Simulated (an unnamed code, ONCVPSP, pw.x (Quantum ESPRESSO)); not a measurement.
## What a changed setting does to a pw.x run (sc Ta)

Potential: optimised norm-conserving Vanderbilt (ONCV), ONCVPSP 4.0.1, PBE; core [Kr] 4d10 4f14, reference 5s2 5p6 5d3 6s2; waves: 5s+6s: rc 1.80 bohr, ncon 3, nbas 8, qcut 6.4 1/bohr, 2 projectors; 5p: rc 2.00 bohr, ncon 3, nbas 7, qcut 7.1 1/bohr, 1 projector; 5d: rc 2.90 bohr, ncon 4, nbas 9, qcut 6 1/bohr, 2 projectors, debl 3 Ha; f scattering state at 0.04 Ha: rc 2.90 bohr, ncon 4, nbas 7, qcut 4.4 1/bohr, 2 projectors, debl 0.8 Ha; local part: polynomial inside 1.65 bohr (lpopt 5, dvloc0 -1 Ha); core correction: Teter function, fcfact 2.25, rcfact 1.55.

The reference run (k-mesh 12³, cutoffs 50/200 Ry, Fermi–Dirac 0.01 Ry, mixing_beta 0.4, conv_thr 1e-9, no spin) gives 1.02 GPa at 20.376 Å³/atom, where all-electron LAPW gives 1.79 GPa. This run, with its own iteration cap, changes occupations to fixed, a wrong or extreme entry chosen on purpose.

```
&control
  calculation='scf', prefix='x', pseudo_dir='./', outdir='./tmp', tstress=.true., disk_io='none'
/
&system
  ibrav=0, nat=1, ntyp=1, ecutwfc=50, ecutrho=200, nbnd=14,
  occupations='fixed'
/
&electrons
  conv_thr=1e-09, mixing_beta=0.4, electron_maxstep=70
/
ATOMIC_SPECIES
Ta 1.0 Ta.UPF
CELL_PARAMETERS angstrom
  2.73132247 0.00000000 0.00000000
  0.00000000 2.73132247 0.00000000
  0.00000000 0.00000000 2.73132247
ATOMIC_POSITIONS crystal
Ta 0.0000 0.0000 0.0000
K_POINTS automatic
12 12 12 0 0 0
```

```bash
pw.x < Ta.scf.in > Ta.scf.out
```

Question: How does the run end?

Answer: It stops with "electrons: charge is wrong: smearing is needed".

```
Message from routine setup:
     the system is metallic, specify occupations
     Message from routine setup:
     using ibrav=0 with symmetry is DISCOURAGED, use correct ibrav instead
     lattice parameter (alat)  =       5.1615  a.u.
     unit-cell volume          =     137.5041 (a.u.)^3
     number of electrons       =        13.00
     number of Kohn-Sham states=           14
     kinetic-energy cutoff     =      50.0000  Ry
     charge density cutoff     =     200.0000  Ry
     scf convergence threshold =      1.0E-09
     Exchange-correlation= PBE
     number of k points=    84
     iteration #  1     ecut=    50.00 Ry     beta= 0.40
     Error in routine electrons (1):
     charge is wrong: smearing is needed
```

The run took about 2.3 s on one core of a shared host (Intel(R) Xeon(R) 6975P-C, 192 threads, 378 GiB, load 50).

The version of Quantum ESPRESSO was 7.5.
